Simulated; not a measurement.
Rb2O built on the antifluorite prototype was relaxed with 5 functionals in a PAW code, cell and atoms free, the symmetry of the start kept (meshes: PBE 6×6×6, r2SCAN 6×6×6, PBEsol 6×6×6, LDA 6×6×6, HSE06 4×4×4). No spin polarisation and no zero-point or thermal motion.

The PBE result:
```cif
data_structure
_symmetry_space_group_name_H-M 'Fm-3m'
_symmetry_Int_Tables_number 225
_cell_length_a 6.8677
_cell_length_b 6.8677
_cell_length_c 6.8677
_cell_angle_alpha 90.000
_cell_angle_beta 90.000
_cell_angle_gamma 90.000
_cell_volume 323.92
loop_
_atom_site_label
_atom_site_type_symbol
_atom_site_symmetry_multiplicity
_atom_site_Wyckoff_symbol
_atom_site_fract_x
_atom_site_fract_y
_atom_site_fract_z
_atom_site_occupancy
O1 O 4 a 0.00000 0.00000 0.00000 1
Rb1 Rb 8 c 0.25000 0.75000 0.75000 1
```

Space group Fm-3m (No. 225), cubic; conventional cell a = 6.868 Å, 26.99 Å³ an atom. O has 8 Rb at 2.97 Å; Rb has 4 O at 2.97 Å.

Q: Order the functionals by the relaxed volume, smallest first.
A. HSE06
B. r2SCAN
C. PBEsol
D. LDA
E. PBE

A: D (23.26 Å³/atom), C (24.95 Å³/atom), B (25.62 Å³/atom), A (25.92 Å³/atom), E (26.99 Å³/atom).

Q: How does the cell change with LDA?

A: a = 6.535 Å; the volume differs by -13.8 % from PBE's. O is surrounded by 8 Rb at 2.83 Å; Rb is surrounded by 4 O at 2.83 Å.

Q: How does the cell change with HSE06?

A: a = 6.775 Å; the volume differs by -4.0 % from PBE's. O has 8 Rb at 2.93 Å; Rb has 4 O at 2.93 Å.

Q: Held at the r2SCAN cell, what mean stress do LDA and PBE find, and does its sign point to their own minimum?

A: Yes. LDA -2.61 GPa, and its relaxed volume is -9.2 % from r2SCAN's; PBE +1.36 GPa, and its relaxed volume is +5.4 % from r2SCAN's. Compression counts positive, so a positive stress asks for a larger cell.

Wall times with 3 atoms in the input: LDA single point, 2.1 s; PBE band structure, 3.2 s; LDA relaxation, 7 s; PBEsol relaxation, 7.7 s; PBE relaxation, 9.9 s; r2SCAN relaxation, 11 s; HSE06 relaxation, 45 s. They ran on 2 threads (processor not recorded). Each time covers all that its run computed. The program was a development build.
